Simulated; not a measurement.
An input and the part of its output that reports the observables at the nuclei.

The cell is a COD entry, relaxed with PBE at fixed cell and then changed (z compressed by 1 %, ions relaxed).

```yaml
crystal:
  lattice:
    - [3.605, 0.0, 0.0]
    - [-1.8025, 3.1220215806, 0.0]
    - [0.0, 0.0, 5.4054]
  atoms:
    - { symbol: Sn, position: [0.0, 0.0, 0.0] }
    - { symbol: S, position: [0.6666666667, 0.3333333333, 0.728699389] }
    - { symbol: S, position: [0.3333333333, 0.6666666667, 0.271300611] }
kpoints:
  mp_grid: { grid: [14, 14, 8] }
scf:
  occupations: { method: fermi_dirac, width: 0.02 }
hamiltonian:
  xc: pbe
  pseudopotentials: { kind: paw }
output:
  forces: true
  stress: true
  populations: true
  efg:
    quadrupole_moments_barn: { Sn: -0.132, S: -0.0694 }
    contact_densities: true
relax:
  f_tol: 0.02
  max_steps: 60
```

The quadrupole moment typed for Sn is that of the 23.9 keV Mössbauer state of ¹¹⁹Sn; the ground state has I = 1/2 and no quadrupole moment.

```sh
dft run input.yaml --threads 1 --pin off --max-ram 3072MiB --backend cpu --events-out ev --progress --plain --runs-dir out
```

The run relaxes the ions first, and the block belongs to the relaxed positions.

Of the output, the block on the nuclei alone is shown; the set-up, the SCF iterations, energies, forces and stress are cut. One atom of each set with nearly equal values is shown.

```
--- PAW observables at the nuclei: V_zz in 10²¹ V/m², potentials from the cell's mean, atoms counted from 1 ---
  atom   1  Sn V_zz =    +0.856605   η = 0.0000   by run symmetry: allowed   C_q = -2.7341 MHz
            electrostatic potential = -8171.482196 V   contact ρ = 1236309.461238 e/Å³
  atom   2  S  V_zz =    -3.468666   η = 0.0000   by run symmetry: allowed   C_q = +5.8207 MHz
            electrostatic potential = -1635.952642 V   contact ρ = 19772.205833 e/Å³
```

The relaxation (3 steps) took 14 s of wall time (14 s of CPU time) and 0.56 GiB at its peak, on 1 thread of Intel Xeon 6975P-C (Granite Rapids) (x86_64; 16 cores open to the job, memory cap 3.0 GiB, no GPU), a shared host with a load of 0.6 a core.

Without spin–orbit coupling (the program notes it for Sn) the gradients can shift by some per cent, and by up to a factor of two, as the program warns. At this changed cell the PBE pressure is 8 GPa.
